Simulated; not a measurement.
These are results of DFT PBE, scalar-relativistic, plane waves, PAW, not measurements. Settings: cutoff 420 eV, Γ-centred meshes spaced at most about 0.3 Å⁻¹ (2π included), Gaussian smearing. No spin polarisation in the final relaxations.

All energies are static (0 K, no zero-point motion).

Compare these two cells of MgCd₃S₄, each relaxed at this level.

A. Space group I4/mmm (No. 139), tetragonal, a = 5.436 Å, c = 10.896 Å. Mg has 6 S at 2.63–2.72 Å; around Cd on a site of symmetry 4/mmm lie 6 S at 2.72–2.81 Å; Cd on a site of symmetry -4m2 is surrounded by 6 S at 2.72 Å; S on a site of symmetry 4mm is surrounded by 1 Mg at 2.63 Å and 5 Cd at 2.72–2.81 Å; around S on a site of symmetry mmm lie 2 Mg at 2.72 Å and 4 Cd at 2.72 Å.

B. Space group P4/mmm (No. 123), tetragonal, a = 3.844 Å, c = 10.894 Å. Mg is surrounded by 6 S at 2.66–2.72 Å; around Cd on a site of symmetry 4/mmm lie 6 S at 2.72–2.79 Å; Cd on a site of symmetry 4mm is surrounded by 6 S at 2.69–2.75 Å; S on a site of symmetry 4mm is surrounded by 1 Mg at 2.66 Å and 5 Cd at 2.72–2.79 Å; S on a site of symmetry 4/mmm is surrounded by 2 Cd at 2.69 Å and 4 Mg at 2.72 Å; 1 more site not described.

Question: Which arrangement of the elements on these sites is preferred, and by what margin?

Answer: They are level within the accuracy (under 1 meV/atom apart). The two share one framework of sites and differ in which element sits where. A has Mg and Cd ordered on rock salt sites, space group I4/mmm (No. 139), 20.1 Å³/atom and a gap of 0.25 eV on its mesh; B has Mg and Cd ordered on rock salt sites, space group P4/mmm (No. 123), 20.1 Å³/atom and a gap of 0.25 eV. Counting S atoms around Cd and Mg (those within 1.25 times the shortest such distance or 1.15 times the sum of covalent radii), A and B both have Mg 6, Cd 6. Both come from invented guesses. A third cell relaxed alike, in P-43m, lies 112 meV/atom below the lower of the two.

Kohn–Sham gaps at this level usually fall short of measured ones. With atoms moved at random, P4/mmm came back. Other cells relaxed within their symmetry can be saddle points.

Cost: 3 of the runs behind this (PBE cell relaxation; inputs of 8 atoms) took 25 to 65 s of wall time each, on one thread of AMD EPYC 9R45 (Zen 5). Launch command: `dft run input.yaml --threads 1 --pin off --max-ram 2560MiB --backend cpu --events-out ev --progress --plain --runs-dir out`. The hosts were shared, so the times are rough. The program was a development build.
